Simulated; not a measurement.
# Relaxing CoC3

Method: DFT PBE, scalar-relativistic, plane waves, PAW. Cutoff 420 eV, Γ-centred k mesh, Gaussian smearing, no spin polarisation in the final step.

The start puts CoC3 on the AlF3 structure type (R-3c, No. 167), with Co in place of Al, C in place of F, at a guessed volume.

```
CELL_PARAMETERS angstrom
2.30704 1.33197 3.88249
-2.30704 1.33197 3.88249
0.00000 -2.66394 3.88249
ATOMIC_POSITIONS crystal
Co 0.50000 0.50000 0.50000
Co 0.00000 0.00000 0.00000
C 0.17750 0.32250 0.75000
C 0.75000 0.17750 0.32250
C 0.32250 0.75000 0.17750
C 0.82250 0.67750 0.25000
C 0.25000 0.82250 0.67750
C 0.67750 0.25000 0.82250
```

Steps on the 6×6×6 mesh (8 atoms). 12 of 22 steps are shown, and the free energy counts from the last. Trial steps that were taken back and renewals of the plane-wave basis can be among the rows.

```
step  ΔF (meV/atom) V (Å³/atom) P (GPa) largest force component (eV/Å)
   1          628.7         8.95    72.67                           2.299
   3          109.7        10.80     3.91                           0.550
   5           79.1        10.58    -2.74                           0.017
   7           73.9        10.22     0.32                           0.002
   9           66.0         9.86    -0.59                           0.069
  11           45.7         9.06    -3.15                           0.196
  12           16.5         8.29    -1.91                           0.104
  14           13.0         8.00     0.34                           0.082
  16           13.7         7.96     4.91                           0.161
  18           11.6         8.10     0.03                           0.002
  20            0.3         8.14     0.38                           0.010
  22            0.0         8.14     0.04                           0.000
```

A final relaxation ran on a 12×12×12 mesh. The relaxed crystal, R-3c (No. 167):

```
Co C
1.0
     2.55997    1.47800    2.84481
    -2.55997    1.47800    2.84481
     0.00000   -2.95600    2.84481
Co C
2 6
Direct
  0.50000 0.50000 0.50000
  0.00000 0.00000 0.00000
  0.04910 0.45090 0.75000
  0.75000 0.04910 0.45090
  0.45090 0.75000 0.04910
  0.95090 0.54910 0.25000
  0.25000 0.95090 0.54910
  0.54910 0.25000 0.95090
```

```
Volume per atom          : 8.07 Å³
Density                  : 4.88 g/cm³
Energy over the elements : 2.63 eV/atom
Gap on the 12×12×12 mesh : 0 eV (a metal)
```

Formation energies are uncorrected and refer to the elements' standard structures at the same level.

The final run used a 12×12×12 mesh on its 8-atom cell and 0.10 eV smearing. For metals, differences of a few meV/atom aren't resolved.

A structure relaxed within its symmetry needn't be a true minimum.

Cost: 3 runs of about 5.7 core-minutes in all, on Arm Neoverse V2 (shared hosts).